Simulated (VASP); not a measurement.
# Rh: convergence, self-consistent run

Rh, I4/mmm (no. 139), 1 atom in the cell. PBEsol, spin-orbit coupling; PAW potentials Rh_pv (PBE set). VASP 6.6.1.

Wanted: energy within 2 meV/atom; stress within 0.2 GPa.

What the run is for: all.

POSCAR:
```
Rh
1.0
    0.0000000000      1.8978500000      1.9168285000
    1.8978500000      0.0000000000      1.9168285000
    1.8978500000      1.8978500000      0.0000000000
Rh
1
Direct
    0.0000000000      0.0000000000      0.0000000000
```

The series start from Plane-wave cutoff (eV): 320; Smearing width (eV): 0.1; k-point mesh: 16 × 16 × 16; Precision mode (PREC): Accurate; Bands in all (NBANDS): 33; Electronic algorithm: ALGO=Normal. Each series keeps the choices made before it, and each single choice may use up half of a tolerance.

## Plane-wave cutoff (eV)

| Plane-wave cutoff (eV) | Energy less reference (meV/atom) | Stress, largest deviation (GPa) | SCF iterations | Time (s) |
|---|---|---|---|---|
| 240 | 34.6 | 18.15 | 12 | 58 |
| 280 | -11.6 | 0.48 | 12 | 74 |
| 320 | -7.8 | 1.18 | 12 | 76 |
| 370 | 1.0 | 1.82 | 12 | 115 |
| 440 | 0.6 | 0.17 | 12 | 116 |
| 550 (reference) | 0.0 | 0.00 | 12 | 228 |

Chosen: 550; the next looser run is off by more than half of the tolerance, so convergence isn't shown beyond this value.

## Smearing width (eV)

| Smearing width (eV) | Energy less reference (meV/atom) | Stress, largest deviation (GPa) | SCF iterations |
|---|---|---|---|
| 0.4 | -2.7 | 0.25 | 12 |
| 0.3 | -1.6 | 0.17 | 12 |
| 0.2 | -0.5 | 0.10 | 12 |
| 0.15 | -0.3 | 0.08 | 12 |
| 0.1 | -0.2 | 0.06 | 12 |
| 0.05 (reference) | 0.0 | 0.00 | 12 |

Chosen: 0.2, the loosest value from which every tighter one stays within half of the tolerance.

These runs use the 16 × 16 × 16 mesh, and narrower widths need denser meshes.

## k-point mesh

| k-point mesh | Energy less reference (meV/atom) | Stress, largest deviation (GPa) | SCF iterations |
|---|---|---|---|
| 5 × 5 × 5 | 151.4 | 3.50 | 12 |
| 7 × 7 × 7 | -58.8 | 1.55 | 12 |
| 9 × 9 × 9 | 1.4 | 0.21 | 12 |
| 11 × 11 × 11 | 9.8 | 0.44 | 12 |
| 13 × 13 × 13 | 0.4 | 0.14 | 12 |
| 16 × 16 × 16 | 1.5 | 0.11 | 12 |
| 20 × 20 × 20 | -1.0 | 0.02 | 12 |
| 23 × 23 × 23 (reference) | 0.0 | 0.00 | 12 |

Chosen: 23 × 23 × 23; the next looser run is off by more than half of the tolerance, so convergence isn't shown beyond this value.

## Precision mode (PREC)

| Precision mode (PREC) | Energy less reference (meV/atom) | Stress, largest deviation (GPa) | SCF iterations | Time (s) |
|---|---|---|---|---|
| Low | -0.2 | 0.03 | 12 | 204 |
| Normal | 0.0 | 0.00 | 12 | 209 |
| Accurate (reference) | 0.0 | 0.00 | 12 | 548 |

Chosen: Low.

## Bands in all (NBANDS)

| Bands in all (NBANDS) | Energy less reference (meV/atom) | Stress, largest deviation (GPa) | SCF iterations | Time (s) |
|---|---|---|---|---|
| 17 | 72.4 | 1.85 | 56 | 413 |
| 19 | 0.0 | 0.01 | 12 | 114 |
| 23 | 0.0 | 0.01 | 12 | 142 |
| 27 | 0.0 | 0.00 | 12 | 182 |
| 33 | 0.0 | 0.00 | 12 | 204 |
| 51 (reference) | 0.0 | 0.00 | 12 | 347 |

Chosen: 19.

## Electronic algorithm

| Electronic algorithm | Energy less reference (meV/atom) | Stress, largest deviation (GPa) | SCF iterations |
|---|---|---|---|
| ALGO=Normal | 0.0 | 0.00 | 12 |
| ALGO=Fast | 0.0 | 0.15 | 12 |
| ALGO=VeryFast | 0.0 | 0.09 | 19 |
| ALGO=All ISEARCH=1 | 0.0 | 0.01 | 16 |
| ALGO=All ISEARCH=0 | 0.0 | 0.01 | 16 |
| ALGO=Damped TIME=0.4 | 0.0 | 0.01 | 22 |
| ALGO=Damped TIME=0.1 | 0.0 | 0.03 | 38 |

Chosen: ALGO=Normal.

## All choices together

| Input | Energy less reference (meV/atom) | Stress, largest deviation (GPa) |
|---|---|---|
| the program's defaults (naive) | 94.7 | 11.18 |
| chosen settings | -0.4 | 0.04 |
| reference settings throughout | 0.0 | 0.00 |

The chosen settings stay within the tolerance of the reference run, but the reference itself isn't shown to be converged in: Plane-wave cutoff (eV), k-point mesh.

Values of the reference run: Stress: -5.314, 0, 0, 0, -5.314, 0, 0, 0, -7.762 GPa.

## The input

INCAR:
```
GGA = PS ; LSORBIT = T
MAGMOM = 0 0 0 ; LORBIT = 11
ISMEAR = 1 ; SIGMA = 0.2
LWAVE = F ; LCHARG = F
ISIF = 2 ; PREC = Low
LASPH = T ; LREAL = F
ALGO = Normal ; EDIFF = 1E-6
NELM = 200 ; GGA_COMPAT = F
ENCUT = 550 ; LMAXMIX = 4
NBANDS = 19
```

KPOINTS:
```
Automatic mesh
0
Gamma
  23 23 23
  0 0 0
```

Commands:
```
cat potpaw_PBE.64/Rh_pv/POTCAR > POTCAR
mpirun -np 1 vasp_ncl > vasp.out
```

The chosen input took VASP 6.6.1 114 s on 1 core (AMD EPYC 9R45 (Zen 5)), a shared host.

## An input that fails: tetrahedra on too few k points

VASP's message: IBZKPT: tetrahedron method fails for NKPT<4. NKPT = 1.

k mesh: 16 × 16 × 16 becomes 1 × 1 × 1.

Changes against the starting input:
```
- ISMEAR = 1
- NELM = 200
+ ISMEAR = -5
+ NELM = 87
```
